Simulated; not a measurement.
## How far is this BeH₂ from the hull?

All numbers below come from an electronic-structure code, DFT PBE, scalar-relativistic, plane waves, PAW. Settings: cutoff 420 eV, Γ-centred meshes spaced at most about 0.3 Å⁻¹ (2π included), Gaussian smearing. No spin polarisation.

The zero of energy is the elements' standard structures at the same level (H₂ as a molecule); no fitted shifts are applied.

Temperature and zero-point effects are left out. Weakly bound directions are ill-defined at this level, which has no dispersion term (Ibam at 14.8 Å³/atom), and this can change margins and order among such cells. With hydrogen, zero-point motion can shift formation energies by some tens of meV/atom.

The competitors are the elements and 1 reference phase of this chemical system (from databases or known types: BeH2), relaxed at the same level; other known phases may be missing.

The candidate was reached from: Zr2Rh type (I4/mcm) distorted into a subgroup, changed on relaxing.

```
Be H
1.0
    -3.30663    3.41727    1.95907
     3.30663   -3.41727    1.95907
     3.30663    3.41727   -1.95907
Be H
2 4
Cartesian
  0.0000 3.4173 0.9795
  3.3066 0.0000 0.9795
  4.0763 0.7697 0.0000
  -0.7697 2.6476 1.9591
  2.5369 0.7697 1.9591
  0.7697 2.6476 0.0000
```

**Question.** Is it stable, and against what?

**Answer.** Not the lowest form: another structure of the same formula lies lower. Its formation energy is -0.026 eV/atom. The lowest competing phase at this composition is this:

| phase | space group | source | share of atoms | ΔE_f (eV/atom) |
| --- | --- | --- | --- | --- |
| BeH2 | Ibam (No. 72) | Materials Project | 1.0000 | -0.053 |

The candidate lies 27 meV/atom above this phase. The candidate matches no cell in the subsets of the Crystallography Open Database and the Materials Project at hand. That margin is within the range where metastable phases are often made. Checks: phonons real on a 2×2×2 q mesh, imaginary between its points (to 15i cm⁻¹, which can come from the interpolation).
